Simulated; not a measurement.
The elements of this relaxed trial crystal are hidden behind letters.

```
lattice vectors (Å)
   2.9772    0.0000    0.0000
  -1.4886    2.5783    0.0000
   0.0000    0.0000   13.8846
fractional positions
X 0.0000 0.0000 0.9022
X 0.0000 0.0000 0.0978
X 0.0000 0.0000 0.5000
Z 0.0000 0.0000 0.2990
Z 0.0000 0.0000 0.7010
Q 0.6667 0.3333 0.0000
Q 0.6667 0.3333 0.2021
Q 0.6667 0.3333 0.3972
Q 0.6667 0.3333 0.6028
Q 0.6667 0.3333 0.7979
```

Level of theory: DFT PBE, scalar-relativistic, plane waves, PAW. Cutoff 420 eV, Γ-centred 12×12×4 mesh (10-atom cell), Gaussian smearing of 0.10 eV, no spin polarisation.

```
Space group                                 : P-6m2 (No. 187)
Conventional cell                           : a = 2.977 Å, c = 13.885 Å
Volume per atom                             : 10.66 Å³
Density                                     : 8.90 g/cm³
Energy over the elements                    : −0.14 eV/atom
Gap on the 12×12×4 mesh of the 10-atom cell : 0 eV (a metal)
```

Energies are uncorrected and count from the elements' standard states at the same level.

Question: X is a d-block element of period 4, Z is a d-block element of period 6 and Q is a p-block element of period 2. Which elements are they?

Answer: X = Ti, Z = W, Q = C, so the formula is Ti3W2C5. Density times volume gives a mean mass of 8.90 × 10.66/1.6605 = 57.1 u per atom, and this set has 57.1 u. Ti on a site of symmetry 3m has 6 C at 2.19–2.25 Å, 1 Ti at 2.72 Å and 1 W at 2.79 Å; W is surrounded by 6 C at 2.18–2.19 Å, 2 Ti at 2.79 Å and 6 W at 2.98 Å; around C on a site of symmetry -6m2 lie 6 Ti at 2.19 Å; 3 more sites not described. Other sets within the hints have nearly the same mass, so mass alone doesn't settle it; this one was computed.

Spin–orbit coupling, which can matter for W, is left out. The cell is a metal run without spin; a magnetic state may lie lower. A structure relaxed within its symmetry needn't be a true minimum.

Wall time of the runs with 10 atoms in the input, where recorded: PBE single point (2 runs), 11 to 60 s each; PBE cell relaxation (3 runs), 60 s to 5.1 min each. They ran on one thread of Intel Xeon at 2.5 GHz (Skylake/Cascade Lake). Launch command: `dft run input.yaml --threads 1 --pin off --max-ram 2560MiB --backend cpu --events-out ev --progress --plain --runs-dir out`. Each time covers all that its run computed. The hosts were shared with other jobs. The program was a development build.
